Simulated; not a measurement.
## Energy ranking of La₃Si₂O structures

These are results of DFT PBE, scalar-relativistic, plane waves, PAW, not measurements. Settings: cutoff 420 eV, Γ-centred meshes spaced at most about 0.3 Å⁻¹, and about 0.25 Å⁻¹ or finer for metals (2π included), Gaussian smearing. No spin polarisation.

The zero of energy is the elements' standard structures at the same level (O₂ as a molecule); no fitted shifts are applied.

All energies are static (0 K, no zero-point motion). Larger cells and other orderings weren't all tried, so the list isn't exhaustive. O stands nearly free of neighbours here, and without spin polarisation the energy of such atoms comes out too high. A magnetic state wasn't ruled out in cells without spin, among them R-3m, Cmmm, P6/mmm.

Invented guesses were relaxed alike, and ends that match in structure were merged. ΔE counts from the first row. Coordination counts La or Si atoms around O (for each partner element, those within 1.25 times its shortest distance or 1.15 times the sum of covalent radii, where it is the nearest in units of that sum or under 1.3; a plus sign parts groups by distance over the sum of covalent radii; the shortest distance is added where it exceeds 1.18 times the sum of covalent radii). The ends were matched against large subsets of the Crystallography Open Database and the Materials Project, so a missing match doesn't prove that a structure is unreported.

```csv
#,reached from,type and space group,atoms,Å³/atom,coordination,ΔE (meV/atom),gap on mesh (eV),in databases
1,Lu2AlCo3 type (R-3m),R-3m (No. 166),6,23.1,O 6,0,0.00,no match
2,random cell,Cmmm (No. 65),6,39.6,O 2,677,0.00,no match
3,LaAl2Ag3 type (P6/mmm),P6/mmm (No. 191),6,35.0,O 12 from 4.4 Å,1288,0.00,no match
4,random cell,P6_3/mmc (No. 194),12,48.1,O 3+2,1547,0.00,no match
```

The lowest: Space group R-3m (No. 166), trigonal, a = 6.819 Å, c = 10.338 Å. La is surrounded by 2 O at 2.62 Å and 2 Si at 3.04 Å; around Si lie 1 Si at 2.26 Å and 3 La at 3.04 Å; O has 6 La at 2.62 Å. Its energy over the elements is −1.20 eV/atom. Whether it is stable depends on the other phases of the system, which aren't compared here. An observed structure of this formula, if there is one, may be missing.

```xyz
6
Lattice="3.4096 1.9686 3.4459 -3.4096 1.9686 3.4459 0.0000 -3.9371 3.4459" Properties=species:S:1:pos:R:3 pbc="T T T"
La    1.7048    0.9843    1.7230
La   -1.7048    0.9843    1.7230
La    0.0000   -1.9686    1.7230
Si    0.0000    0.0000    4.0379
Si    0.0000    0.0000    6.2999
O     0.0000    0.0000    0.0000
```

The second: Space group Cmmm (No. 65), orthorhombic, a = 7.437 Å, b = 14.650 Å, c = 4.361 Å. Around La on a site of symmetry 2/m lie 4 Si at 3.12 Å; around La on a site of symmetry mmm lie 2 O at 2.18 Å and 4 Si at 3.26 Å; around Si lie 1 O at 2.42 Å and 6 La at 3.12–3.26 Å; around O lie 2 La at 2.18 Å and 2 Si at 2.42 Å. Counting La or Si atoms around O, the first has O 6 and the second has O 2. The first holds Si–Si pairs (shortest 2.26 Å); in the second the shortest Si–Si distance is 4.36 Å. Cells relaxed within their symmetry can be saddle points.

```xyz
6
Lattice="3.7184 -7.3249 0.0000 3.7184 7.3249 0.0000 0.0000 0.0000 4.3608" Properties=species:S:1:pos:R:3 pbc="T T T"
La    1.8592    3.6624    0.0000
La    1.8592   -3.6624    0.0000
La    3.7184    0.0000    0.0000
Si    3.7184   -2.4202    2.1804
Si    3.7184    2.4202    2.1804
O     3.7184    0.0000    2.1804
```

Some structure types and database cells were kept out of the candidates from the start, so a known form may be missing.
